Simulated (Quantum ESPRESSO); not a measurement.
Crystal: TePd.

```
Pd Te
1.0
     3.63109    0.00000    0.00000
     0.00000    3.63109    0.00000
     0.00000    0.00000    3.63109
Pd Te
1 1
Direct
  0.00000 0.00000 0.00000
  0.50000 0.50000 0.50000
```

Measurements of this composition are mostly on another form, of space group No. 194.

Base run:

- Program: Quantum ESPRESSO 7.5
- Functional: PBE
- Potentials or basis: SSSP 1.3 efficiency PBE
- Cutoff: 816 eV
- Density cutoff: 5987 eV
- k mesh: 7 × 7 × 7
- Occupations: fermi-dirac, width 0.05 eV
- Spin: no spin polarisation
- Hubbard terms: Pd d U = 8 eV

Its results: band gap on the k mesh none (metal or under the smearing width); pressure -8.4 GPa.

Q: The run is repeated on the same cell with these changes: hubbard terms from Pd d U = 8 eV to Pd d U = 4 eV. What comes out?

A: Band gap on the k mesh none (metal or under the smearing width); pressure -9.7 GPa.

Caveats: U without spin polarisation on a metal has little footing; the U is typed as a test and isn't derived for this compound.

Not every run made on this cell is shown here.

Of two timed runs behind this (PBE+U single point; inputs of 2 atoms), the shorter needed 19 s of wall time and the longer 23 s, on one thread of Arm Neoverse V2. Launch command: `OMP_NUM_THREADS=1 pw.x -in pw.in > pw.out`. The hosts were shared, so the times are rough.
